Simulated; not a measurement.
A plane-wave DFT run (scalar-relativistic PAW potentials unless the input names others): input and command.

```yaml
crystal:
  lattice:
    - [3.2578373484, 0.0, 0.0]
    - [-1.6289186742, 2.8213699051, 0.0]
    - [0.0, 0.0, 36.3204341352]
  atoms:
    - { symbol: Ta, position: [0.3333333333, 0.6666666667, 0.5006880612] }
    - { symbol: Ta, position: [0.6666666667, 0.3333333333, 0.4354240974] }
    - { symbol: C, position: [0.0, 0.0, 0.4680560793] }
    - { symbol: S, position: [0.6666666667, 0.3333333333, 0.5454901559] }
    - { symbol: S, position: [0.3333333333, 0.6666666667, 0.3906220028] }
  periodic: [true, true, false]
basis:
  ecutwfc: 420
kpoints:
  mp_grid: { grid: [12, 12, 1] }
hamiltonian:
  xc: pbe
  dispersion: d3bj
scf:
  occupations: { method: gaussian, width: 1.0 }
  max_iter: 50
output:
  forces: true
  eigenvalues: true
  stress: true
```

```bash
dft run input.yaml --threads 1 --pin off --max-ram 3072MiB --backend cpu --events-out ev --progress --plain --runs-dir out
```

Abridged log:
```
band count auto-derived: 34 (N_el = 42.0; filled up to band 21; 26 by the electrons, moments and atoms)
Pseudopotentials: kind: paw
Pseudopotential: Ta, paw, valence charge 13, recommended cutoff 420 eV (normal)
Pseudopotential: C, paw, valence charge 4, recommended cutoff 420 eV (normal)
Pseudopotential: S, paw, valence charge 6, recommended cutoff 420 eV (normal)
Functional definition: PBE
Crystal: 5 atoms, lattice volume = 333.842 Å³
Basis set: ecut = 420 eV, 6685 PW (Γ), exchange–correlation on 48×48×486 points (8 copies of the dense FFT grid, shifted against one another)
Bands: 34, of which v1, the nominal top of the filled ones, is band 21 counted from 1 (20 counted from 0)
Symmetry: 12 space group operations
Space group: P-3m1 (ITA 164), of the structure as read, at distance tolerance 6.9e-5 Å
k-points: 19 of 144
Initial density: superposition of atomic densities (neutral atoms: chi_scale 0, normalization atom), corrected by the library's trained network
Initial wavefunctions: pseudopotential atomic-orbital guess
Functional: x = pbe(κ = 0.804, μ = 0.21951497), c = pbe(β = 0.06672455)
SCF iter   1: F=—  HF=-21926.336354 eV  |F-HF|=—  |Δ(HF+E_count)|=         —  Δρ=2.49e-3  dr2=1.53e-1  ethr=1.77e-3  ⟨swp⟩=11.2  Hψ=5073  notcnv=0
SCF iter   2: F=—  HF=-21926.331297 eV  |F-HF|=—  |Δ(HF+E_count)|=   5.06e-3  Δρ=1.68e-3  dr2=6.24e-2  ethr=3.64e-4  ⟨swp⟩=2.8  Hψ=1139  notcnv=0
SCF iter   3: F=—  HF=-21926.324108 eV  |F-HF|=—  |Δ(HF+E_count)|=   7.19e-3  Δρ=2.63e-4  dr2=5.92e-4  ethr=1.49e-4  ⟨swp⟩=2.6  Hψ=761  notcnv=0
SCF iter   4: F=—  HF=-21926.324373 eV  |F-HF|=—  |Δ(HF+E_count)|=   2.65e-4  Δρ=9.37e-5  dr2=1.58e-5  ethr=1.41e-6  ⟨swp⟩=4.3  Hψ=1662  notcnv=0
SCF iter   5: F=—  HF=-21926.324427 eV  |F-HF|=—  |Δ(HF+E_count)|=   5.35e-5  Δρ=2.04e-5  dr2=1.44e-6  ethr=3.77e-8  ⟨swp⟩=3.7  Hψ=1553  notcnv=0
SCF iter   6: F=—  HF=-21926.324428 eV  |F-HF|=—  |Δ(HF+E_count)|=   1.52e-6  Δρ=6.04e-6  dr2=1.63e-7  ethr=3.43e-9  ⟨swp⟩=3.9  Hψ=1549  notcnv=0
SCF iter   7: F=-21926.324429 eV  HF=-21926.324428 eV  |F-HF|=3.42e-8  |Δ(HF+E_count)|=   8.21e-8  Δρ=1.21e-6  dr2=3.71e-9  ethr=2.38e-10  ⟨swp⟩=24.6  Hψ=5415  notcnv=0
SCF 1 converged in 7 iterations: F = -21926.324429 eV  dr2 = 3.71e-9
SCF converged after 7 iterations
Free energy (F): -21926.324429 eV
Harris-Foulkes:  -21926.324428 eV  (|F-HF|=3.42e-8)
Internal energy: -21925.666695 eV  (E = F + TS)
E sigma→0 (E₀):  -21925.995562 eV
Entropy (-TS):   -0.657733 eV (-131.547 meV/atom)
Fermi energy:    -5.396581 eV
  E_disp       = -1.729655  (pairwise vdW)
--- Forces (eV/Å), atoms counted from 1 ---
  atom   1  Ta     0.00000000     0.00000000     0.02410260
  atom   2  Ta     0.00000000     0.00000000    -0.02410260
  atom   3  C      0.00000000     0.00000000     0.00000000
  atom   4  S      0.00000000     0.00000000     0.02577809
  atom   5  S      0.00000000     0.00000000    -0.02577809
--- 2D stress c σ (N/m, compression-positive) ---
        0.657605       0.000000       0.000000
        0.000000       0.657605       0.000000
        0.000000       0.000000       0.000000
  P = ½ c Tr σ = 0.6576 N/m
  ° read free of the cell's end (the report's vacuum.weakly_bound_levels)
  °? not known for the slab's own: over its row's bound_up_to_ev there, or no deeper under its free states than its continued_xc_part_ev in size
```

Find the fault.

The fault is a smearing of electronvolts (scf.occupations: {"method": "gaussian", "width": 0.1} → {"method": "gaussian", "width": 1.0}, the first being the value of the sound run). Setting it back cures it. The run converged all the same, with an energy at zero smearing 0.11 meV/atom above the reference's, largest force 0.026 eV/Å, no gap on the mesh, so convergence alone doesn't show that an input is right. A reference run on usual settings, whose relaxation ended at this geometry, converged, and the end of its own relaxation has largest force 0.001 eV/Å, no gap on the mesh.

Time: 33 s on 1 thread of Arm Neoverse N1, on a shared host, peak memory 0.58 GiB.